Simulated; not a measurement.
All numbers below come from DFT PBE, scalar-relativistic, plane waves, PAW. All cells share a 420 eV cutoff and Γ-centred k meshes spaced at most about 0.3 Å⁻¹ (about 0.25 or finer for metals, 2π included). No spin polarisation.

Each guess is relaxed in cell and atoms at zero pressure, on a coarse mesh first where it starts far from rest and then on a converged one. The steps can't lower the symmetry of the start, but it can rise. Energies are static (0 K, no zero-point motion).

Two unrelaxed guesses for PdPtSe4:

A.

```yaml
crystal:
  lattice:
    - [3.93975, 0.00000, 0.00000]
    - [-1.96988, 3.41192, 0.00000]
    - [0.00000, 0.00000, 10.71053]
  atoms:
    - { symbol: Pd, position: [0.00000, 0.00000, 0.00000] }
    - { symbol: Pt, position: [0.00000, 0.00000, 0.50000] }
    - { symbol: Se, position: [0.33333, 0.66667, 0.12500] }
    - { symbol: Se, position: [0.33333, 0.66667, 0.62500] }
    - { symbol: Se, position: [0.66667, 0.33333, 0.37500] }
    - { symbol: Se, position: [0.66667, 0.33333, 0.87500] }
```

B.

```yaml
crystal:
  lattice:
    - [3.40687, 0.00000, 0.00000]
    - [0.00000, 3.51189, 0.00000]
    - [0.00000, -0.02894, 12.03326]
  atoms:
    - { symbol: Pd, position: [0.00000, 0.50000, 0.00000] }
    - { symbol: Pt, position: [0.50000, 0.00000, 0.00000] }
    - { symbol: Se, position: [0.60934, 0.61877, 0.96292] }
    - { symbol: Se, position: [0.89066, 0.11877, 0.96292] }
    - { symbol: Se, position: [0.39066, 0.38123, 0.03708] }
    - { symbol: Se, position: [0.10934, 0.88123, 0.03708] }
```

**Question.** Where do they end, and which end is lower?

**Answer.** A ends lower, by 100 meV/atom. A: P-3m1 at 24.0 Å³/atom → P-3m1 at 21.4 Å³/atom; B: P-1 at 24.0 Å³/atom → C2/m at 40.2 Å³/atom. Counting Se atoms around Pd and Pt (those within 1.25 times the shortest such distance or 1.15 times the sum of covalent radii, 1.27 where that leaves under three), the end of A has Pd 6, Pt 6 and the end of B has Pd 4, Pt 4. End of A. Conventional cell: a = 3.793 Å, c = 10.305 Å. Around Pd lie 6 Se at 2.54 Å; Pt has 6 Se at 2.54 Å; Se on its first site is surrounded by 3 Pt at 2.54 Å; 1 more site not described. End of B. Conventional cell: a = 5.644 Å, b = 7.349 Å, c = 11.642 Å, β = 90.9°. Around Pd lie 4 Se at 2.49 Å and 2 Pt at 2.82 Å; Pt is surrounded by 4 Se at 2.47 Å and 2 Pd at 2.82 Å; Se is surrounded by 1 Pt at 2.47 Å, 1 Pd at 2.49 Å and 2 Se at 2.82 Å.

Ends held by symmetry can be saddle points. Weakly bound directions are ill-defined at this level, which has no dispersion term (P-3m1, C2/m), and this can change margins and order among such cells. Spin–orbit coupling, which can matter for Pt, is left out.
